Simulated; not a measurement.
Cd2SeS (ordering on zincblende): G0W0 against its settings

An ordered 4-atom cell of Cd2SeS on the zincblende lattice (P-4m2), relaxed with r2SCAN; one-shot G0W0 without spin-orbit coupling. No spin polarisation. The prototype was imposed, so other structures may be more stable.

```xyz
4
Lattice="4.2477 0.0000 0.0000 0.0000 4.2477 0.0000 0.0000 0.0000 6.0011" Properties=species:S:1:pos:R:3 pbc="T T T"
S     0.0000    0.0000    0.0000
Cd    0.0000    2.1239    4.5726
Se    2.1239    2.1239    3.0005
Cd    2.1239    0.0000    1.4285
```

Gaps are read over the mesh points alone. G0W0 values are finite-basis, finite-mesh values.
```csv
start,potentials,frequency model,mesh,empty bands,screening cutoff (eV),Kohn-Sham gap (eV),G0W0 gap (eV)
PBE,PAW,contour deformation,4×4×2,245,100,0.76,1.32
PBE,PAW,contour deformation,4×4×2,593,180,0.76,1.35
PBE,PAW,contour deformation,4×4×2,1151,260,0.76,1.35
HSE06,PAW,contour deformation,4×4×2,593,180,1.73,2.04
r2SCAN,PAW,contour deformation,4×4×2,593,180,1.23,1.70
PBE0,PAW,contour deformation,4×4×2,593,180,2.38,2.27
PBE,PAW,Godby-Needs pole,4×4×2,593,180,0.76,1.44
PBE,PAW,contour deformation,6×6×4,175,80,0.77,1.42
PBE,norm-conserving,contour deformation,4×4×2,593,180,0.76,1.34
```

The quasiparticle gap on this mesh is 1.35 eV (direct at Γ), against 0.76 eV from PBE: +0.59 eV. Renormalisation factors Z lie between 0.69 and 0.74.

Raising bands and cutoff together moves the gap by +0.03 eV (100 to 180 eV), then +0.01 eV (180 to 260 eV); the last step is small, which bounds nothing strictly. Starting from HSE06 (1.73 eV against PBE's 0.76 eV) gives 2.04 eV, +0.69 eV from G0W0@PBE at the same screening cutoff. Starting from r2SCAN (1.23 eV against PBE's 0.76 eV) gives 1.70 eV, +0.36 eV from G0W0@PBE at the same screening cutoff. Starting from PBE0 (2.38 eV against PBE's 0.76 eV) gives 2.27 eV, +0.92 eV from G0W0@PBE at the same screening cutoff. The Godby-Needs plasmon pole differs from contour deformation by +0.09 eV. Norm-conserving potentials (wave cutoff 1170 eV against 420 eV) shift the quasiparticle gap by 0.00 eV and the PBE gap by 0.00 eV. On these meshes the dielectric constant comes out too large, which adds an error that these runs don't bound. r2SCAN runs take a wave cutoff of 500 eV.

The program warns that the k mesh is coarse for exact exchange in some of these runs, so their gaps aren't converged.

With a shallow d shell on the cation, G0W0 converges slowly in bands and cutoff, so these values are in doubt.

Cost: 9 timed runs behind this (inputs of 4 atoms) took 12 s to 1.7 min of wall time each (median 45 s), on one NVIDIA H100 GPU, with 2 threads of AMD EPYC 7R13 (Zen 3). The hosts were shared, and the program was a development build.
